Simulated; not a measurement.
## Formation energy of TiSe₂

```xyz
3
Lattice="3.5590 0.0000 0.0000 -1.7795 3.0822 0.0000 0.0000 0.0000 6.3180" Properties=species:S:1:pos:R:3 pbc="T T T"
Ti    0.0000    0.0000    0.0000
Se    0.0000    2.0548    1.5190
Se    1.7795    1.0274    4.7989
```

The cell comes from a relaxation on PAW files under the same functional, begun from a database entry that needn't be the ground state.

All numbers are r²SCAN results (scalar-relativistic) from the program, with a Γ-centred 12×12×6 k mesh, Fermi–Dirac smearing of 0.05 eV, no spin polarisation. Methods: LAPW: all electrons, basis error target 0.5 meV/atom; PAW: frozen-core files, cutoff 500 eV.

The elements are taken as Se trigonal Se, Ti hcp, each relaxed on PAW files under the same functional and computed by the same method as the compound; zero-point and thermal terms are left out. The functional lacks long-range dispersion, which matters for the layered or molecular reference states.

The PAW files were made under PBE.

(1) What is the formation energy by LAPW, and how far do the other methods lie from it?

(2) Give the LAPW value for one formula unit in kJ/mol.

Answers

(1) -1.303 eV/atom; PAW -0.5 meV/atom. The compound is bound against these elements; other compounds of the system weren't compared.

(2) -1.303 eV/atom × 3 atoms × 96.485 kJ/(mol·eV) = -377.2 kJ/mol, at zero temperature and without zero-point motion.

Of two timed runs behind this (inputs of 3 atoms), the shorter took 18 s of wall time and the longer 1.7 min, on one thread of Intel Xeon Platinum 8488C (Sapphire Rapids). Launch command: `dft run input.yaml --threads 1 --pin off --max-ram 3072MiB --backend cpu --events-out ev --progress --plain --runs-dir out`. The hosts were shared, and the program was a development build.
